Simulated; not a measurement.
# PaI3 (BiF3 type): equation of state

One table from this session's results is given with a row withheld; the runs are named, their logs left out.

Method: DFT PBEsol, scalar-relativistic, plane waves, PAW.

### The system as given

It takes space group Fm-3m (No. 225, cubic). The conventional cell has a = 7.841 Å, b = 7.841 Å, c = 7.841 Å, α = 90.00°, β = 90.00°, γ = 90.00°. Pa (site symmetry m-3m) is surrounded by 8 I at 3.40 Å. I (site symmetry m-3m) has 8 I at 3.40 Å as nearest neighbours. I (site symmetry -43m) has 4 Pa at 3.40 Å and 4 I at 3.40 Å as nearest neighbours.

As a file:

```cif
data_structure
_symmetry_space_group_name_H-M 'P 1'
_symmetry_Int_Tables_number 1
_cell_length_a 5.5446
_cell_length_b 5.5446
_cell_length_c 5.5446
_cell_angle_alpha 60.000
_cell_angle_beta 60.000
_cell_angle_gamma 60.000
_cell_volume 120.53
loop_
_atom_site_label
_atom_site_type_symbol
_atom_site_fract_x
_atom_site_fract_y
_atom_site_fract_z
_atom_site_occupancy
Pa1 Pa 0.00000 0.00000 0.00000 1
I1 I 0.50000 0.50000 0.50000 1
I2 I 0.25000 0.25000 0.25000 1
I3 I 0.75000 0.75000 0.75000 1
```

An earlier run at PBEsol left this cell at 30.133 Å³/atom and 0.00 GPa (8×8×8 mesh).

Volume factors to run: 0.980, 1.020, 0.960, 1.040.

The first run:

File input.yaml:

```yaml
crystal:
  lattice:
    - [0.0, 3.8943445852, 3.8943445852]
    - [3.8943445852, 0.0, 3.8943445852]
    - [3.8943445852, 3.8943445852, 0.0]
  atoms:
    - { symbol: Pa, position: [0.0, 0.0, 0.0], spin: 1.77 }
    - { symbol: I, position: [0.5, 0.5, 0.5] }
    - { symbol: I, position: [0.25, 0.25, 0.25] }
    - { symbol: I, position: [0.75, 0.75, 0.75] }
basis:
  ecutwfc: 420
  ecutrho_ratio: 4
kpoints:
  mp_grid: { grid: [8, 8, 8] }
hamiltonian:
  xc: pbesol
scf:
  occupations: { method: gaussian, width: 0.05 }
output:
  forces: true
  stress: true
  eigenvalues: true
  populations: true
magnetization:
  spin_polarized: true
```

Among the steps run: Volume × 0.980; Scaling the volume by 1.020; Scaling the volume by 0.960; Scaling the volume by 1.040.

One of the session's tables, all rows but one given; the rest of the session is left out.

It belongs to the step «Energy and pressure against volume». 

```
volume (Å³/atom)  energy (meV/atom)  pressure (GPa)  moment of atom 1 (μB)
          28.928               6.49            1.95                   1.53
          29.531                  ?               ?                      ?
          30.133               0.00            0.00                   1.61
          30.736               1.42           -0.71                   1.68
          31.339               5.51           -1.44                   1.71
```

Q: Estimate the row for volume (Å³/atom) = 29.531 from the others.

Worked estimate for «energy (meV/atom)». A straight line through the neighbours (28.928, 6.49) and (30.133, 0.00) gives 6.49 + (0.00 − 6.49) × (29.531 − 28.928) / (30.133 − 28.928) = 3.24; a parabola fitted to 3 rows on both sides gives 1.69.

The run gave: energy (meV/atom): 1.37; pressure (GPa): 0.89; moment of atom 1 (μB): 1.56. In «energy (meV/atom)» the line misses by +1.87 and the parabola by +0.32.

To keep in mind: No U or exact exchange acts on the open f shell of Pa, so the metal found here may be the functional's error. Warnings in the runs' records: stability check not made.

Time and hardware: 5 of the runs behind this (inputs of 4 atoms) took 8.5 to 21 s of wall time each (median 9.4 s), on 4 threads of Intel Xeon Platinum 8488C (Sapphire Rapids). Launch command: `dft run input.yaml --threads 4 --pin off --max-ram 4096MiB --backend cpu --events-out ev --progress --plain --runs-dir out`. The hosts were shared with other jobs. The program was a development build.
